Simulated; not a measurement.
The calculation used an electronic-structure code, DFT PBE, scalar-relativistic, plane waves, PAW. Settings: cutoff 420 eV, Γ-centred meshes spaced at most about 0.3 Å⁻¹, and about 0.25 Å⁻¹ or finer for metals (2π included), Gaussian smearing. No spin polarisation.

Temperature and zero-point effects are left out.

Two forms of WF₃ were relaxed alike.

1.

Space group P2_1/m (No. 11). a = 6.433 Å, b = 2.656 Å, c = 7.675 Å, α = 90.00°, β = 114.47°, γ = 90.00°
```csv
atom,site,symmetry,x,y,z
W,2e,m,0.1514,0.7500,0.1570
F,2e,m,0.4403,0.2500,0.2830
F,2e,m,0.2191,0.2500,0.9522
F,2e,m,0.9166,0.7500,0.6677
```

2.

Space group C2/m (No. 12). a = 4.611 Å, b = 7.987 Å, c = 6.287 Å, α = 90.00°, β = 104.24°, γ = 90.00°
| atom | site | symmetry | x | y | z |
| --- | --- | --- | --- | --- | --- |
| W | 4g | 2 | 0.5000 | 0.3333 | 0.0000 |
| F | 4i | m | 0.7529 | 0.0000 | 0.7733 |
| F | 8j | 1 | 0.7407 | 0.1645 | 0.2269 |

**Question.** Which form is favoured at zero pressure, and by what margin per atom?

**Answer.** Cell 2 is lower, by 234 meV/atom. Cell 1 has space group P2_1/m (No. 11), 14.9 Å³/atom and no gap on its mesh; cell 2 has space group C2/m (No. 12), 14.0 Å³/atom and a gap of 0.52 eV. Counting F atoms around W (those within 1.25 times the shortest such distance or 1.15 times the sum of covalent radii, 1.27 where that leaves under three), cell 1 has W 7 and cell 2 has W 6. Both come from invented guesses.

No dispersion correction is applied, so the spacing and binding between layers, chains or molecules are poorly described (P2_1/m, C2/m), and this can change margins and order among such cells. These runs have no spin–orbit coupling, which can matter for W. Kohn–Sham gaps at this level usually fall short of measured ones. A magnetic state wasn't ruled out in cells without spin, among them P2_1/m. Cells relaxed within their symmetry can be saddle points.
